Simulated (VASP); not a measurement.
# SnSe₂: Mössbauer parameters, by functional and GGA

SnSe₂, P-3m1 (no. 164), 3 atoms in the cell.

| Functional | GGA | LASPH | Quadrupole splitting of Sn (mm/s) |
|---|---|---|---|
| LDA | CA | .True. | -0.056 |
| PBE | PE | .True. | -0.045 |
| PBEsol | PS | .True. | -0.045 |
| RPBE | RP | .True. | -0.038 |
| r2SCAN | default | .True. | -0.064 |
| SCAN | default | .True. | -0.070 |
| TPSS | default | .True. | -0.038 |
| PBE | PE | .False. | -0.046 |

## Input of the first row

INCAR:
```
SYSTEM = SnSe2
GGA      = CA             ! functional
PREC     = Accurate       ! precision mode
ENCUT    = 400            ! plane-wave cutoff, eV
EDIFF    = 1E-7           ! SCF threshold, eV
LREAL    = .False.        ! projectors in reciprocal space
LASPH    = .True.         ! aspherical terms in the spheres
ALGO     = Normal         ! electronic algorithm
NELM     = 120            ! most SCF steps
LWAVE    = .False.        ! write WAVECAR
LCHARG   = .False.        ! write CHGCAR
ISMEAR   = 0              ! smearing method
SIGMA    = 0.02           ! smearing width, eV
KPAR     = 2            
LEFG     = .True.       
QUAD_EFG = -132 0        
```

KPOINTS:
```
k-points
0
Gamma
  7 7 4
```

POSCAR:
```
SnSe2
1.0
    3.8110000000      0.0000000000      0.0000000000
   -1.9055000000      3.3004228138      0.0000000000
    0.0000000000      0.0000000000      6.1360000000
Sn Se
1 2
Direct
    0.0000000000      0.0000000000      0.0000000000
    0.6666666667      0.3333333333      0.7510000000
    0.3333333333      0.6666666667      0.2490000000
```

Commands:
```
cat potpaw_LDA.64/Sn_d/POTCAR potpaw_LDA.64/Se/POTCAR > POTCAR
mpirun -np 2 vasp_std > vasp.out
```

Changes of the last row against the first:
```
- GGA = CA
- LASPH = True
+ GGA = PE
+ LASPH = False
- cat potpaw_LDA.64/Sn_d/POTCAR potpaw_LDA.64/Se/POTCAR > POTCAR
+ cat potpaw_PBE.64/Sn_d/POTCAR potpaw_PBE.64/Se/POTCAR > POTCAR
```

VASP 6.6.1 took 7.1 s on 2 cores (Intel Xeon 6975P-C (Granite Rapids)), a shared host.
